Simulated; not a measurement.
Cu Kα1 powder pattern (kinematic, no thermal factors).
```
2θ (°)  relative intensity
 22.02                 100
 44.91                   8
 56.61                   7
 61.48                  10
 69.91                   2
 75.01                   5
 84.22                   2
 88.41                   3
```

The pattern is computed from a structure relaxed with DFT PBE, scalar-relativistic, plane waves, PAW. No spin polarisation. Its elements are C.

Give the structure.

C.
Space group P4/mmm (No. 123). a = 1.625 Å, b = 1.625 Å, c = 4.034 Å, α = 90.00°, β = 90.00°, γ = 90.00°
| atom | site | symmetry | x | y | z |
| --- | --- | --- | --- | --- | --- |
| C | 1c | 4/mmm | 0.5000 | 0.5000 | 0.0000 |

A pattern alone doesn't exclude other cells with like lines; this is the one computed.

Another cell of C relaxed alike, in P6/mmm, lies 2.60 eV/atom lower, so this cell isn't the stable form at this level.

The cell was found from a structure generator's guess, not taken from experiment. No dispersion correction is applied, so the spacing between layers, chains or molecules is poorly fixed.

Wall times, where recorded: PBE single point, 47 s; PBE cell relaxation (2 runs), 19 s to 1.7 min each. They ran on one thread of Arm Neoverse N1 or Intel Xeon at 2.5 GHz (Skylake/Cascade Lake). The times give a sense of scale, and aren't a controlled comparison. The hosts were shared with other jobs. The program was a development build.
